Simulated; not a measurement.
Input

```yaml
crystal:
  lattice:
    - [0.0, 3.7605886698, 3.7605886698]
    - [3.7605886698, 0.0, 3.7605886698]
    - [3.7605886698, 3.7605886698, 0.0]
  atoms:
    - { symbol: Lu, position: [0.125, 0.125, 0.125] }
    - { symbol: Lu, position: [0.875, 0.875, 0.875] }
hamiltonian:
  xc: revpbe
  pseudopotentials:
    kind: paw
    paw:
      Lu: "pseudopotentials/Lu.paw"
basis:
  ecutwfc: 420
  fft_grid_basis: typed
kpoints:
  mp_grid: { grid: [12, 12, 12], shift: [0, 0, 0] }
magnetization:
  spin_polarized: false
scf:
  occupations: { method: fermi_dirac, width: 0.1 }
output:
  write_density: true
  write_potential: true
  elf: true
  volumetric_format: npy
```

and its output:

```
band count auto-derived: 31 (N_el = 50.0; filled up to band 25; 30 by the electrons, moments and atoms)
Engine: dft, x86_64-unknown-linux-gnu
Pseudopotentials: kind: paw
Pseudopotential: Lu, paw, valence charge 25, recommended cutoff 420 eV (normal) 
Functional definition: revPBE
  parameter kappa = 1.245
  parameter beta = 0.06672455060314922
  exchange = pbe_x(kappa = kappa, mu = beta*pi^2/3)
  correlation = pbe_c(beta = beta)
Crystal: 2 atoms, lattice volume = 106.365 Å³
Basis set: ecut = 420 eV, 2085 PW (Γ)
Bands: 31, of which v1, the nominal top of the filled ones, is band 25 counted from 1 (24 counted from 0)
Symmetry: 48 space group operations
Space group: Fd-3m (ITA 227), of the structure as read, at distance tolerance 4.7e-5 Å
k-points: 72 of 1728
Non-local potential: Lu, projectors of the file, l = 0: 3, l = 1: 2, l = 2: 2, l = 3: 3
PAW form: soft (Blöchl's): semilocal exchange-correlation on the pseudo side does not see the compensation charge
PAW frozen core: Lu, regenerated for the run's functional, and the local potential with it (the file was generated under x = pbe(κ = 0.804, μ = 0.2195149727645171), c = pbe(β = 0.06672455060314922))
PAW one-centre angular grid: Lu, 590 points (default); XC on 64 Gauss nodes
Initial density: superposition of atomic densities (neutral atoms: chi_scale 0, normalization atom), corrected by the library's trained network
Initial wavefunctions: pseudopotential atomic-orbital guess
Functional: x = revpbe(κ = 1.245, μ = 0.2195149727645171), c = pbe(β = 0.06672455060314922)
SCF iter   1: F=—  HF=-29478.554186 eV  |F-HF|=—  |Δ(HF+E_count)|=         —  Δρ=4.21e-3  dr2=2.48e-2  ethr=1.77e-3  ⟨swp⟩=5.5  Hψ=9415  notcnv=0
SCF iter   2: F=—  HF=-29478.575815 eV  |F-HF|=—  |Δ(HF+E_count)|=   2.16e-2  Δρ=5.15e-3  dr2=1.79e-2  ethr=4.95e-5  ⟨swp⟩=3.0  Hψ=7239  notcnv=0
SCF iter   3: F=—  HF=-29478.547044 eV  |F-HF|=—  |Δ(HF+E_count)|=   2.88e-2  Δρ=1.47e-3  dr2=2.00e-3  ethr=3.58e-5  ⟨swp⟩=3.0  Hψ=5811  notcnv=0
SCF iter   4: F=—  HF=-29478.546346 eV  |F-HF|=—  |Δ(HF+E_count)|=   6.98e-4  Δρ=2.35e-4  dr2=6.07e-5  ethr=3.99e-6  ⟨swp⟩=3.4  Hψ=6187  notcnv=0
SCF iter   5: F=—  HF=-29478.546388 eV  |F-HF|=—  |Δ(HF+E_count)|=   4.15e-5  Δρ=9.84e-5  dr2=8.80e-6  ethr=1.21e-7  ⟨swp⟩=2.2  Hψ=4341  notcnv=0
SCF iter   6: F=-29478.546391 eV  HF=-29478.546391 eV  |F-HF|=7.27e-8  |Δ(HF+E_count)|=   3.52e-6  Δρ=6.58e-6  dr2=2.92e-8  ethr=2.00e-10  ⟨swp⟩=6.9  Hψ=14194  notcnv=0
SCF 1 converged in 6 iterations: F = -29478.546391 eV  dr2 = 2.92e-8
SCF converged after 6 iterations
Free energy (F): -29478.546391 eV
Harris-Foulkes:  -29478.546391 eV  (|F-HF|=7.27e-8)
Internal energy: -29478.380713 eV  (E = F + TS)
E sigma→0 (E₀):  -29478.463552 eV
Entropy (-TS):   -0.165678 eV (-82.839 meV/atom)
Fermi energy:    6.310267 eV
--- Per-component energies (eV) ---
  E_band       = -426.217804
  E_kinetic    = 825.061906
  E_local      = -17028.821236  (includes V_loc(G=0)·N_el)
  E_nonlocal   = 1156.801388
  E_hartree    = 7212.057578
  E_xc         = -429.945466
  E_vxc        = -506.977326  (∫ρ·V_xc dr)
  E_paw        = -14767.507238  (= ΣΔE_a)
  E_vpaw       = 703.598495  (= ΣTr[D̂ρ^β])
  E_aug_tail   = 0.000070  (compensation charges beyond the density's cutoff)
  E_ewald      = -6445.797862
  E_core_change = -0.229853  (= ΣΔE_core)
  E_smearing   = -0.165678  (= −TS)
  E_closure    = -0.000000  (closes the sum)
  Σ components = -29478.546391   (vs F -29478.546391, Δ=0.00e0)
--- Band table (eV; the first three rows and the last of 72) ---
  k-point 0: bands = ["-51.0439", "-51.0021", "-21.7825", "-21.7825", "-21.7825", "-21.5533", "-21.5533", "-21.5533", "0.2189", "0.2516", "0.2516", "0.2516", "0.2643", "0.2643", "0.2643", "0.2935", "0.2935", "0.2935", "0.3076", "0.3076", "0.3076", "0.3146", "1.9187", "6.7063", "6.7063", "6.7063", "6.7071", "6.7071", "8.0425", "8.0425", "8.0425"]
  k-point 1: bands = ["-51.0433", "-51.0027", "-21.7841", "-21.7841", "-21.7818", "-21.5543", "-21.5517", "-21.5517", "0.2201", "0.2514", "0.2514", "0.2517", "0.2642", "0.2655", "0.2655", "0.2925", "0.2925", "0.2934", "0.3073", "0.3073", "0.3076", "0.3141", "1.9823", "6.5900", "6.5900", "6.6644", "6.8539", "6.8539", "7.8812", "8.0400", "8.0400"]
  k-point 2: bands = ["-51.0418", "-51.0042", "-21.7884", "-21.7884", "-21.7799", "-21.5569", "-21.5473", "-21.5473", "0.2233", "0.2512", "0.2512", "0.2519", "0.2636", "0.2680", "0.2680", "0.2901", "0.2901", "0.2929", "0.3064", "0.3064", "0.3074", "0.3128", "2.1693", "6.5197", "6.5197", "6.5416", "6.9956", "6.9956", "7.4819", "8.0542", "8.0542"]
  k-point 71: bands = ["-51.0230", "-51.0230", "-21.8271", "-21.8271", "-21.6699", "-21.6699", "-21.5090", "-21.5090", "0.2462", "0.2462", "0.2592", "0.2592", "0.2657", "0.2657", "0.2782", "0.2782", "0.2865", "0.2865", "0.2956", "0.2956", "0.3054", "0.3054", "4.7202", "4.7202", "5.8320", "5.8320", "7.1867", "7.1867", "7.5474", "7.5474", "9.4155"]
```

The run behind this (2 atoms in its input) took 3.9 s (wall time) on 2 threads (processor not recorded). The program was a development build.
